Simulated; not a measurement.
TmO4 polymorphs, one row open

Theory: DFT PBE, scalar-relativistic, plane waves, PAW, and for the lanthanide a 4f-in-core norm-conserving potential. All cells share a 690 eV cutoff and Γ-centred k meshes spaced at most about 0.3 Å⁻¹ (about 0.25 or finer for metals, 2π included). No spin polarisation.

These are static total energies at zero pressure. Rows are sorted by volume; energies count from the lowest form computed. Coordination counts O atoms around Tm (those within 1.25 times the shortest such distance or 1.15 times the sum of covalent radii, 1.27 where that leaves under three).

| row | form | source | atoms | coordination | V (Å³/atom) | gap on mesh (eV) | ΔE (meV/atom) |
| --- | --- | --- | --- | --- | --- | --- | --- |
| 1 | F-43m | invented | 5 | Tm 12 | 11.0 | 0 | 255 |
| 2 | I4/mmm | invented | 5 | Tm 6 | 12.2 | 0 | 0 |
| 3 | Im-3m | invented | 5 | Tm 8 | 13.6 | 0 | 285 |
| 4 | R-3m | invented | 5 | Tm 6 | 16.0 | 0 | 108 |
| 5 | Pm-3m | invented | 5 | Tm 6 | 16.3 | 0 | ? |
| 6 | P4/mmm | invented | 5 | Tm 8 | 17.5 | 0 | 138 |

The cell of row 5:

Space group Pm-3m (No. 221). a = 4.332 Å, b = 4.332 Å, c = 4.332 Å, α = 90.00°, β = 90.00°, γ = 90.00°
```tsv
atom	site	symmetry	x	y	z
Tm	1a	m-3m	0.0000	0.0000	0.0000
O	3d	4/mm.m	0.5000	0.0000	0.0000
O	1b	m-3m	0.5000	0.5000	0.5000
```

**Question.** Estimate the missing energy, and say where the row ranks.

**Answer.** 0.74 eV/atom, which puts it above row 3, the highest in the table. Counting O atoms around Tm, row 5 and the lowest form (row 2) both have Tm 6. The lowest form (row 2) holds O–O pairs (shortest 1.27 Å, as in superoxide); in row 5 the shortest O–O distance is 3.06 Å.

An observed structure of this formula, if there is one, may be missing.

Weakly bound directions are ill-defined at this level, which has no dispersion term (R-3m), and this can change margins and order among such cells. In I4/mmm, R-3m, P4/mmm, F-43m, Im-3m and others an odd number of valence electrons (the lanthanide is held trivalent, its 4f shell in the core) allows no gap without spin; another valence of the lanthanide, a larger cell or a magnetic state could open one. A magnetic state wasn't ruled out in cells without spin, among them I4/mmm, R-3m, P4/mmm, F-43m, Im-3m and others. Cells relaxed within their symmetry can be saddle points. Some types were kept out of the candidates beforehand, so the set may lack a known form.

The lanthanide is trivalent by construction, without f bands, f moments or other valences.
